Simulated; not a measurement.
## Sn started on a Si site and a Si vacancy, 7.55 Å apart on the ideal sites in zincblende SiC, 63 atoms, charge 0

All numbers come from an electronic-structure code (PAW, plane waves, no spin–orbit coupling) at the single k point (¼, ¼, ¼) without its symmetry partners. The atoms were relaxed with PBEsol in a fixed cell; other functionals are single points on those atoms unless said otherwise. The valence top and gap of the host come from its small cell on a dense mesh, with the band extrema sought between the mesh points, lined up by the mean potential, PBEsol gap 1.24 eV, r²SCAN gap 1.71 eV.

Cell: a = 8.714 Å, b = 8.714 Å, c = 8.714 Å, α = 90.00°, β = 90.00°, γ = 90.00°.

Nearest atoms after relaxation, from the placed atom (for vacancies from the middle of the vacant sites): C at 2.08 Å, C at 2.08 Å, C at 2.08 Å, C at 2.09 Å, Si at 3.12 Å, Si at 3.12 Å, Si at 3.12 Å, Si at 3.12 Å.

Chemical potentials μ are those of reference phases of the elements at zero temperature by the same functional (the usual solids, diamond for C, grey Sn, and the molecules H2, N2, O2, F2, Cl2, Br2 and S8).

```
functional  E(defect) − E(host) − Σ nμ + q·E_VBM (eV)  monopole (eV)  alignment (eV)  formation energy at E_F = VBM (eV)         moment (μB)                         wall time, shared host
    PBEsol                                      11.00           0.00            0.00                               11.00                 2.0  48 s on 7 threads of Neoverse-V2 (relaxation)
    r²SCAN                                      10.71           0.00            0.00                               10.71  2.0 (absolute 3.7)               54 s on 7 threads of Neoverse-V2
```

r²SCAN one-electron levels near the gap (the ten most localised at most), from the host's valence top:

| level (eV) | spin | filling | atoms sharing it | element of the atom with most weight |
| --- | --- | --- | --- | --- |
| -0.23 | up | 1.00 | 11.2 | C |
| 0.72 | down | 0.00 | 11.1 | C |
| 1.04 | up | 0.00 | 3.5 | C |
| 1.33 | down | 0.00 | 5.2 | C |
| 1.61 | down | 0.00 | 5.7 | C |

All elements are taken at their own reference at once; growth conditions shift these energies, within the limits that competing phases set.

One k point and a cell of this size can leave errors of several tenths of an eV in such numbers.

Tin is isovalent with the silicon it replaces, so it should add no carriers, and the open shell most probably belongs to the vacancy. The moment of 2.0 μB fits four electrons in the carbon dangling bonds, with a filled a₁-like state and two parallel spins in the t₂-like set. The carbon character of the empty gap levels supports this picture. The larger absolute moment, 3.7 μB, reveals considerable opposing spin density, which suggests antiparallel coupling among weakly overlapping dangling bonds.

The high formation energy reflects the cost of breaking strong Si–C bonds around compact carbon orbitals that rebond poorly, plus the strain of an oversized atom. The Sn–C contacts of 2.08 to 2.09 Å are slightly short for such bonds, as expected in a stiff lattice built for silicon. Both gaps lie well below experiment, probably because semilocal functionals largely miss the derivative discontinuity, so the depth of the empty levels below the conduction band is uncertain. Without the separate defects or a closer pair, nothing follows about whether tin attracts the vacancy.
